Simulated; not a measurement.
**HfO2 (Fm-3m): modes against biaxial strain in the (111) plane**

Aim: how do the optical modes of HfO2 (Fm-3m) shift and split under this strain?

Main program and level: unnamed code; DFT PBEsol, scalar-relativistic, plane waves, PAW; PAW set soft_1.

## (1) Set-up

Symmetry: Fm-3m, No. 225, cubic system. The conventional cell has a = 5.115 Å, b = 5.115 Å, c = 5.115 Å, α = 90.00°, β = 90.00°, γ = 90.00°. Nearest to O lie 4 Hf at 2.21 Å. Nearest to Hf lie 8 O at 2.21 Å. Farther neighbours and most contacts between anions are not listed.

## (2) A rough relaxation first

A rough relaxation comes first, because large forces or stress need no tight tolerances yet.

Input file input.yaml:

```yaml
crystal:
  lattice:
    - [0.0, 2.5575, 2.5575]
    - [2.5575, 0.0, 2.5575]
    - [2.5575, 2.5575, 0.0]
  atoms:
    - { symbol: O, position: [0.25, 0.25, 0.25] }
    - { symbol: O, position: [0.75, 0.75, 0.75] }
    - { symbol: Hf, position: [0.0, 0.0, 0.0] }
kpoints:
  mp_grid: { grid: [6, 6, 6] }
hamiltonian:
  xc: pbesol
  pseudopotentials: { kind: paw, paw: { folder: soft_1 }, xc_functional: pbe }
scf:
  occupations: { method: gaussian, width: 0.1 }
output:
  forces: true
  stress: true
  eigenvalues: true
relax:
  adjacent_minimum: "off"
  f_tol: 0.05
  max_steps: 80
  cell: { stress_tol: 0.5 }
```

The run is started by

```bash
> dft run input.yaml --threads 4 --pin off --max-ram 10240MiB --backend cpu --events-out ev --progress --plain --runs-dir out
```

Numbers of over 12 decimals in the logs are rounded to 6 here.

The log of the run:

```text
The last accepted step is kept in <dir> (removed where the run ends without a failure and the disk answers)
Engine: dft, x86_64-unknown-linux-gnu
Pseudopotentials: kind: paw
Pseudopotential: O, paw, valence charge 6, recommended cutoff 420 eV (normal), soft_1/O.paw
Pseudopotential: Hf, paw, valence charge 26, recommended cutoff 420 eV (normal), soft_1/Hf.paw
Functional definition: PBEsol
[...]
F+E_penalty+E_count = -16725.85042707 eV   max|allowed force component| = 5.108e-18 eV/Å   (the final SCF, on the basis selected at the relaxed cell)
  cell:  # Å, volume = 32.1403 Å³
    - [0, 2.523520, 2.523520]
    - [2.523520, 0, 2.523520]
    - [2.523520, 2.523520, 0]
  atoms:
    - { symbol: O, position: [0.250000, 0.250000, 0.250000] }
    - { symbol: O, position: [0.750000, 0.750000, 0.750000] }
    - { symbol: Hf, position: [0, 0, 0] }
[key lines of the parts left out:]
SCF converged after 5 iterations
Free energy (F): -16725.850427 eV
Fermi energy:    16.781225 eV
P = ⅓ Tr σ = -0.3897 GPa (-3.897 kbar)
```

The job ended after 1.1 s (4 threads of Intel Xeon Platinum 8559C (Emerald Rapids), shared host; peak memory 0.37 GiB; 2.8 s of CPU time).

The steps of the relaxation:

```csv
step,energy less that of the first step (eV),largest force component (eV/Å),pressure (GPa),volume (Å³)
1,0.0000,0.0000,-10.09,33.46
2,-0.0473,0.0000,2.67,31.81
3,-0.0485,0.0000,-0.17,32.14
4*,-0.0443,0.0000,-0.39,32.14
```

Relaxation steps marked * repeat the geometry before them on a plane-wave basis chosen anew for their cell, so energy and pressure can jump there.

Forces are held to the 48 operations that the run works with; a distortion that breaks them can't arise in this run.

```csv
"conventional cell, symmetrised",before,after,change
a (Å),5.115,5.047,-1.3 %
b (Å),5.115,5.047,-1.3 %
c (Å),5.115,5.047,-1.3 %
volume (Å³/atom),11.15,10.71,-3.9 %
```

Final coordinates:

```xyz
3
Lattice="0.0000 2.5235 2.5235 2.5235 0.0000 2.5235 2.5235 2.5235 0.0000" Properties=species:S:1:pos:R:3 pbc="T T T"
O     1.2618    1.2618    1.2618
O     3.7853    3.7853    3.7853
Hf    0.0000    0.0000    0.0000
```

A gap read on the k-mesh alone can miss the band edges.

Numbers from this step:

```yaml
pressure: -0.3897 GPa
gap_on_the_k_mesh: 3.684 eV
volume_per_atom: 10.71 Å³
```

In this step the volume went from 11.15 to 10.71 Å³/atom.

## (3) Bringing the structure to rest

The cell and atoms are relaxed, since residual forces and stress would shift the frequencies.

Input file input.yaml:

```yaml
crystal:
  lattice:
    - [0.0, 2.5235197304, 2.5235197304]
    - [2.5235197304, 0.0, 2.5235197304]
    - [2.5235197304, 2.5235197304, 0.0]
  atoms:
    - { symbol: O, position: [0.25, 0.25, 0.25] }
    - { symbol: O, position: [0.75, 0.75, 0.75] }
    - { symbol: Hf, position: [0.0, 0.0, 0.0] }
kpoints:
  mp_grid: { grid: [8, 8, 8] }
hamiltonian:
  xc: pbesol
  pseudopotentials: { kind: paw, paw: { folder: soft_1 }, xc_functional: pbe }
scf:
  occupations: { method: gaussian, width: 0.02 }
output:
  forces: true
  stress: true
  eigenvalues: true
  write_density: true
  write_potential: true
  elf: true
  volumetric_format: npy
relax:
  adjacent_minimum: "off"
  f_tol: 0.005
  max_steps: 80
  cell: { stress_tol: 0.05 }
```

The log of the run:

```text
[...]
Crystal: 3 atoms, lattice volume = 32.140 Å³
Basis set: ecut = 420 eV, 609 PW (Γ), exchange–correlation on 48×48×48 points (8 copies of the dense FFT grid, shifted against one another)
Bands: 23, of which v1, the nominal top of the filled ones, is band 19 counted from 1 (18 counted from 0)
Symmetry: 48 space group operations
[...]
k-points: 29 of 512
[...]
SCF iter   1: F=—  HF=-16726.434438 eV  |F-HF|=—  |Δ(HF+E_count)|=         —  Δρ=9.04e-2  dr2=1.92e0  ethr=3.10e-3  ⟨swp⟩=5.0  Hψ=2553  notcnv=0
[...]
SCF iter   8: F=-16725.850596 eV  HF=-16725.850596 eV  |F-HF|=5.33e-9  |Δ(HF+E_count)|=   3.93e-8  Δρ=4.70e-6  dr2=3.66e-9  ethr=1.34e-10  ⟨swp⟩=5.9  Hψ=4471  notcnv=0
SCF 1 converged in 8 iterations: F = -16725.850596 eV  dr2 = 3.66e-9
[...]
relax step   1: F+E_penalty+E_count = -16725.85059575 eV  Δ(F+E_penalty+E_count) = +0.000e0 eV  max|allowed force component| = 2.698e-18 eV/Å  Δτ_max = 0.0000 Å  P = -0.395 GPa  Ω = 32.140 Å³  (8 SCF iters, dr2 threshold 1.00e-7 eV, accepted)
Crystal: 3 atoms, lattice volume = 32.085 Å³
[...]
SCF iter   4: F=-16725.850870 eV  HF=-16725.850870 eV  |F-HF|=1.59e-8  |Δ(HF+E_count)|=   1.35e-7  Δρ=1.21e-5  dr2=2.42e-8  ethr=7.89e-10  ⟨swp⟩=10.3  Hψ=5317  notcnv=0
SCF 2 converged in 4 iterations: F = -16725.850870 eV  dr2 = 2.42e-8
relax step   2: F+E_penalty+E_count = -16725.85086995 eV  Δ(F+E_penalty+E_count) = -2.742e-4 eV  max|allowed force component| = 7.132e-18 eV/Å  Δτ_max = 0.0000 Å  P = +0.069 GPa  Ω = 32.085 Å³  energy of the carried Pulay correction = +2.181e-4 eV  (4 SCF iters, dr2 threshold 3.00e-7 eV, accepted)
Crystal: 3 atoms, lattice volume = 32.094 Å³
[...]
SCF iter   4: F=-16725.850839 eV  HF=-16725.850839 eV  |F-HF|=1.67e-10  |Δ(HF+E_count)|=   4.54e-9  Δρ=1.07e-6  dr2=2.73e-10  ethr=3.14e-11  ⟨swp⟩=7.3  Hψ=3873  notcnv=0
SCF 3 converged in 4 iterations: F = -16725.850839 eV  dr2 = 2.73e-10
relax step   3: F+E_penalty+E_count = -16725.85083921 eV  Δ(F+E_penalty+E_count) = +3.074e-5 eV  max|allowed force component| = 8.288e-18 eV/Å  Δτ_max = 0.0000 Å  P = -0.001 GPa  Ω = 32.094 Å³  energy of the carried Pulay correction = +1.856e-4 eV  (4 SCF iters, dr2 threshold 1.20e-8 eV, accepted)
[...]
SCF iter   5: F=-16725.850651 eV  HF=-16725.850651 eV  |F-HF|=0.00e0  |Δ(HF+E_count)|=  7.28e-12  Δρ=2.10e-7  dr2=9.93e-12  ethr=1.00e-12  ⟨swp⟩=6.6  Hψ=3641  notcnv=0
SCF 4 converged in 5 iterations: F = -16725.850651 eV  dr2 = 9.93e-12
relax step   4: F+E_penalty+E_count = -16725.85065146 eV  Δ(F+E_penalty+E_count) = +1.878e-4 eV  max|allowed force component| = 8.095e-18 eV/Å  Δτ_max = 0.0000 Å  P = -0.011 GPa  Ω = 32.094 Å³  stress off target by 1.14e-2 GPa  SCF on the basis re-selected at this cell (its energy is not comparable with the rows above)  (5 SCF iters)
[...]
SCF converged after 5 iterations
Free energy (F): -16725.850651 eV
[...]
Internal energy: -16725.850651 eV  (E = F + TS)
E sigma→0 (E₀):  -16725.850651 eV
Fermi energy:    16.811188 eV
[...]
--- Stress (GPa, compression-positive) ---
       -0.011418      -0.000000      -0.000000
       -0.000000      -0.011418       0.000000
       -0.000000       0.000000      -0.011418
  P = ⅓ Tr σ = -0.0114 GPa (-0.114 kbar)
--- Band table (eV; the first three rows and the last of 29) ---
  k-point 0: bands = [... 15 lower, 9.4153, 14.3334, 14.3334, 14.3334, 18.7749, 18.7749, 20.6733, 25.5690]
  k-point 1: bands = [... 15 lower, 9.8682, 13.8613, 14.0315, 14.0315, 19.0811, 19.0811, 21.2879, 24.8247]
  k-point 2: bands = [... 15 lower, 10.8969, 12.9259, 13.4926, 13.4926, 19.5337, 19.5337, 21.9314, 24.2569]
  k-point 28: bands = [... 15 lower, 12.3095, 12.3095, 13.4781, 14.7527, 19.7363, 20.1000, 22.1272, 22.1272]
--- Relaxed structure (3 steps of the walk, 3 accepted, 1 SCFs on fresh bases) ---
[...]
cell:  # Å, volume = 32.0936 Å³
    - [0, 2.522296, 2.522296]
    - [2.522296, 0, 2.522296]
    - [2.522296, 2.522296, 0]
  atoms:
    - { symbol: O, position: [0.25, 0.25, 0.25] }
    - { symbol: O, position: [0.750000, 0.750000, 0.750000] }
    - { symbol: Hf, position: [0, 0, 0] }
```

Elapsed: 1.4 s, on 4 threads; peak memory 0.4 GiB.

Little changed from the start: no atom moved by 0.005 Å and no cell edge by 0.1 %.

This step gave:

```
pressure          : -0.01142 GPa
gap on the k-mesh : 3.688 eV
volume per atom   : 10.70 Å³
```

Electrostatic potential energy in the ac plane of a cell with a along [110], b along [-110] and c along [001] of the cube at fractional y = 0.000, with atoms of O and Hf within 0.2 Å of it. With pseudopotentials it is smooth inside the atoms' cores, unlike the true potential.

Ten even steps from '0' (-26 eV) to '9' (19 eV), each cell a mean:
```
32479986223247998622
23686577422368657742
56851038765685103876
89950028988995002898
99973259999997325999
99998899999999889999
99999999999999999999
99999999999999999999
99996589999999658999
99961038999996103899
78850028877885002887
35773258643577325864
22588886322258888632
42379985234237998523
```
Columns run along a (7.1 Å; values clipped at the 3rd and 97th percentile), rows up along c (5.0 Å), edges of the conventional cell, whose origin can differ from the input's. Atoms in or near the plane, at fractional coordinates: O at (0.25, 0.25), O at (0.75, 0.25), O at (0.25, 0.75), O at (0.75, 0.75), Hf at (0.00, 0.00), Hf at (0.50, 0.00).

Valence density in the ac plane of a cell with a along [110], b along [-110] and c along [001] of the cube at fractional y = 0.000, with atoms of O and Hf within 0.2 Å of it. It is the smooth field of the valence electrons, not physical close to the nuclei.

Ten steps, logarithmic in the rise over the least value, from '0' (0 e/Å³) to '9' (47 e/Å³), each cell a mean:
```
96311111589631111158
53123321255312332125
11135542111113554211
00135642000013564200
00024431000002443100
00011210000001121000
00000000000000000000
00001100000000110000
00012321000001232100
00135541000013554100
00135642000013564200
32124431123212443112
75212211367521221136
97310001599731000159
```
Columns run along a (7.1 Å), rows up along c (5.0 Å), edges of the conventional cell, whose origin can differ from the input's. Atoms in or near the plane, at fractional coordinates: O at (0.25, 0.25), O at (0.75, 0.25), O at (0.25, 0.75), O at (0.75, 0.75), Hf at (0.00, 0.00), Hf at (0.50, 0.00).

ELF in the ac plane of a cell with a along [110], b along [-110] and c along [001] of the cube at fractional y = 0.000, with atoms of O and Hf within 0.2 Å of it. It is the smooth field of the valence electrons, not physical close to the nuclei.

Values, 8 rows by 16 columns, each cell a mean:
```
0.80 0.59 0.27 0.48 0.53 0.35 0.45 0.76 0.80 0.59 0.27 0.48 0.53 0.35 0.45 0.76
0.23 0.21 0.63 0.70 0.61 0.74 0.34 0.21 0.23 0.21 0.63 0.70 0.61 0.74 0.34 0.21
0.04 0.22 0.65 0.72 0.70 0.74 0.38 0.06 0.04 0.22 0.65 0.72 0.70 0.74 0.38 0.06
0.02 0.07 0.22 0.34 0.35 0.26 0.11 0.03 0.02 0.07 0.22 0.34 0.35 0.26 0.11 0.03
0.02 0.10 0.33 0.51 0.53 0.43 0.19 0.04 0.02 0.10 0.33 0.51 0.53 0.43 0.19 0.04
0.04 0.23 0.69 0.70 0.61 0.76 0.41 0.07 0.04 0.23 0.69 0.70 0.61 0.76 0.41 0.07
0.40 0.29 0.54 0.72 0.70 0.69 0.29 0.35 0.40 0.29 0.54 0.72 0.70 0.69 0.29 0.35
0.84 0.68 0.26 0.31 0.35 0.21 0.50 0.82 0.84 0.68 0.26 0.31 0.35 0.21 0.50 0.82
```
Columns run along a (7.1 Å), rows up along c (5.0 Å), edges of the conventional cell, whose origin can differ from the input's. Atoms in or near the plane, at fractional coordinates: O at (0.25, 0.25), O at (0.75, 0.25), O at (0.25, 0.75), O at (0.75, 0.75), Hf at (0.00, 0.00), Hf at (0.50, 0.00).

In this step the volume went from 10.71 to 10.70 Å³/atom.

## (4) Tight relaxation

Phonons need small forces and stress, so the relaxation is finished with tight tolerances on 8×8×8 k points.

input.yaml, the sections that differ from step 3:

```yaml
crystal:
  lattice:
    - [0.0, 2.522296005, 2.522296005]
    - [2.522296005, 0.0, 2.522296005]
    - [2.522296005, 2.522296005, 0.0]
  atoms:
    - { symbol: O, position: [0.25, 0.25, 0.25] }
    - { symbol: O, position: [0.75, 0.75, 0.75] }
    - { symbol: Hf, position: [0.0, 0.0, 0.0] }
scf:
  occupations: { method: fixed }
output:
  forces: true
  stress: true
  eigenvalues: true
relax:
  adjacent_minimum: "off"
  f_tol: 0.001
  max_steps: 60
  cell: { stress_tol: 0.01 }
# kpoints, hamiltonian: as in step 3
```

The log of the run:

```text
[...]
Crystal: 3 atoms, lattice volume = 32.094 Å³
Basis set: ecut = 420 eV, 609 PW (Γ), exchange–correlation on 48×48×48 points (8 copies of the dense FFT grid, shifted against one another)
Bands: 23, of which v1, the nominal top of the filled ones, is band 19 counted from 1 (18 counted from 0)
Symmetry: 48 space group operations
[...]
k-points: 29 of 512
[...]
k-point 28: bands = [... 15 lower, 12.3103, 12.3103, 13.4790, 14.7536, 19.7374, 20.1012, 22.1286, 22.1286]
--- Relaxed structure (2 steps of the walk, 2 accepted, 1 SCFs on fresh bases) ---
[...]
cell:  # Å, volume = 32.0920 Å³
    - [0, 2.522254, 2.522254]
    - [2.522254, 0, 2.522254]
    - [2.522254, 2.522254, 0]
  atoms:
    - { symbol: O, position: [0.25, 0.25, 0.25] }
    - { symbol: O, position: [0.75, 0.75, 0.75] }
    - { symbol: Hf, position: [0, 0, 0] }
[key lines of the parts left out:]
SCF converged after 6 iterations
Free energy (F): -16725.850658 eV
Fermi energy:    14.968270 eV
P = ⅓ Tr σ = 0.0017 GPa (0.017 kbar)
```

It took 0.99 s on 4 threads; peak memory 0.38 GiB; 2.8 s of CPU time.

Little changed from the start: no atom moved by 0.005 Å and no cell edge by 0.1 %.

Numbers from this step:

```yaml
pressure: 0.001677 GPa
```

The forces vanish by symmetry and the pressure is 0.002 GPa, within the tolerances set. The cell now holds 10.70 Å³/atom.

(Continued in part 2 of 3.)

[Logs are printed without paths, hosts, clocks, repeated set-up lines and the standing remarks that a program may print on its own settings, such as how far it seeks lower states.]

[Hosts, paths, dates, database ids (printed as entryN), source tags and the programs' standing remarks are cut or masked in the printed files.]
